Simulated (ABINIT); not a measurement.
The system is TePt.

```
Te Pt
1.0
     0.00000    2.87303    2.87303
     2.87303    0.00000    2.87303
     2.87303    2.87303    0.00000
Te Pt
1 1
Direct
  0.75000 0.75000 0.75000
  0.00000 0.00000 0.00000
```

The cell was built by a generator and needn't be a form met in nature.

```yaml
Program: ABINIT 10.8.3 (patched build)
Task: relaxation of cell and atoms
Functional: PBE
Potentials_or_basis: JTH PAW PBE v2.0
Cutoff: 544 eV
k_mesh: 8 × 8 × 8
Occupations: fermi-dirac, width 0.05 eV
Spin: no spin polarisation
```

At the start: pressure 21.6 GPa; volume 23.71 Å³/atom.

Problem. Where does the relaxation end?

Solution. Over 5 steps the energy falls by 242.7 meV/atom and the volume is 27.98 Å³/atom (+18.0 %); space group F-43m (No. 216, to 0.05 Å).

The path:
| step | energy change (eV) | largest force (eV/Å) | pressure (GPa) | volume (Å³) |
| --- | --- | --- | --- | --- |
| 1 | 0.0000 | 0.0000 | 21.61 | 47.43 |
| 2 | -0.3199 | 0.0000 | 11.02 | 50.63 |
| 3 | -0.4768 | 0.0000 | 2.16 | 54.65 |
| 4 | -0.4852 | 0.0000 | 0.33 | 55.76 |
| 5 | -0.4854 | 0.0000 | 0.02 | 55.96 |

Final structure:
```
Te Pt
1.0
     0.00000    3.03595    3.03595
     3.03595    0.00000    3.03595
     3.03595    3.03595    0.00000
Te Pt
1 1
Direct
  0.75000 0.75000 0.75000
  0.00000 0.00000 0.00000
```

Caveat: the volume moved by over 15 %; the atomic spheres overlap.

The PBE cell relaxation behind this (2 atoms in its input) took 3 min on one thread of Arm Neoverse V1. The command was `abinit run.abi > log 2>&1`. The host was shared with other jobs.
